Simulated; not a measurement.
TePt: frozen-core PAW against all-electron methods

```
Pt Te
1.0
     4.11692    0.00000    0.00000
    -2.05846    3.56535    0.00000
     0.00000    0.00000    7.41801
Pt Te
2 2
Direct
  0.33333 0.66667 0.01066
  0.66667 0.33333 0.51066
  0.33333 0.66667 0.36534
  0.66667 0.33333 0.86534
```

Atoms are numbered in the order listed.

Conventional cell: a = 4.117 Å, b = 4.117 Å, c = 7.418 Å, α = 90.00°, β = 90.00°, γ = 120.00°. Pt (atom 1) is surrounded by 4 Te at 2.61 to 2.63 Å. Te (atom 3) is surrounded by 4 Pt at 2.61 to 2.63 Å.

The structure comes from a relaxation in the same program, started in the wurtzite type, and has space group P6_3mc. Whether it is a known phase or the ground state wasn't checked.

Spin–orbit coupling is left out, though it moves levels of the heavy atoms by tenths of an eV or more.

Levels of theory: DFT, PBE, PAW with the program's default frozen-core files, scalar-relativistic; DFT, PBE, all-electron PAW with datasets made for the crystal, scalar-relativistic; DFT, PBE, all-electron LAPW, scalar-relativistic.

For PAW: a Γ-centred 9×9×5 k mesh, Fermi–Dirac smearing of 0.03 eV, cutoff 420 eV, no spin polarisation. The crystal-made all-electron datasets (AE datasets) take a cutoff of 240 eV at this cell. LAPW targets a basis error of 1 meV/atom. The runs share mesh, smearing and spin set-up. Plane-wave (PAW) pressures include the program's estimate of the Pulay term.

Stress and pressure are positive in compression.

No spin–orbit coupling: at heavy atoms the gradients can be off by tens of per cent for that reason.

In a metal, gradients converge slowly with the k mesh: the values move by tens of per cent from one mesh to another, at times in sign, so only the comparison on one mesh counts.

Levels count from the Fermi level.

| quantity | PAW | AE datasets | LAPW |
| --- | --- | --- | --- |
| pressure (GPa) | 0.01 | 0.03 | 0.03 |
| highest filled level at M (eV) | -0.244 | -0.244 | -0.244 |
| lowest empty level at M (eV) | 1.105 | 1.106 | 1.106 |
| highest filled level at Γ (eV) | -2.757 | -2.757 | -2.757 |
| lowest empty level at Γ (eV) | 0.882 | 0.883 | 0.883 |
| highest filled level at L (eV) | -0.003 | -0.002 | -0.003 |
| lowest empty level at L (eV) | 3.219 | 3.218 | 3.218 |
| field gradient Vzz at Pt1 (10²¹ V/m²) | -11.36 | -11.59 | – |
| field gradient Vzz at Te3 (10²¹ V/m²) | -9.39 | -9.49 | – |

PAW's pressure differs from the LAPW value by about 0.01 GPa or less.

Time and hardware: 3 timed runs behind this (inputs of 4 atoms) took 56 s to 3.4 min of wall time each, on one thread (processor not recorded). The program was a development build.
